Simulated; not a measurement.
Theory: DFT PBE, scalar-relativistic, plane waves, PAW. Settings: cutoff 420 eV, Γ-centred meshes spaced at most about 0.3 Å⁻¹, and about 0.25 Å⁻¹ or finer for metals (2π included), Gaussian smearing. No spin polarisation.

Temperature and zero-point effects are left out.

Compare these two cells of La5N, each relaxed at this level.

A.

```
CELL_PARAMETERS angstrom
3.73423 0.00000 0.00000
-1.86712 3.23394 0.00000
0.00000 0.00000 31.09712
ATOMIC_POSITIONS crystal
La 0.00000 0.00000 0.00000
La 0.66667 0.33333 0.90638
La 0.33333 0.66667 0.09362
La 0.00000 0.00000 0.69556
La 0.66667 0.33333 0.59641
La 0.33333 0.66667 0.40359
La 0.00000 0.00000 0.50000
La 0.66667 0.33333 0.21045
La 0.00000 0.00000 0.30444
La 0.33333 0.66667 0.78955
N 0.66667 0.33333 0.05343
N 0.33333 0.66667 0.94657
```

B.

```
CELL_PARAMETERS angstrom
3.70363 0.00000 0.00000
-1.85182 3.20744 0.00000
0.00000 0.00000 15.96057
ATOMIC_POSITIONS crystal
La 0.66667 0.33333 0.91126
La 0.33333 0.66667 0.08874
La 0.33333 0.66667 0.68568
La 0.00000 0.00000 0.50000
La 0.66667 0.33333 0.31432
N 0.00000 0.00000 0.00000
```

Problem. Which form is favoured at zero pressure, and by what margin per atom?

Solution. A is lower, by 26 meV/atom. A has space group P-3m1 (No. 164), 31.3 Å³/atom and no gap on its mesh; B has space group P-3m1 (No. 164), 31.6 Å³/atom and no gap. Counting La atoms around N (those within 1.25 times the shortest such distance or 1.15 times the sum of covalent radii, 1.27 where that leaves under three; a plus sign parts nearer from farther groups), A has N 3+3 and B has N 6. Both come from invented guesses.

The k mesh leaves some 4 meV/atom of noise in the energy of each metallic cell. Cells relaxed within their symmetry can be saddle points.
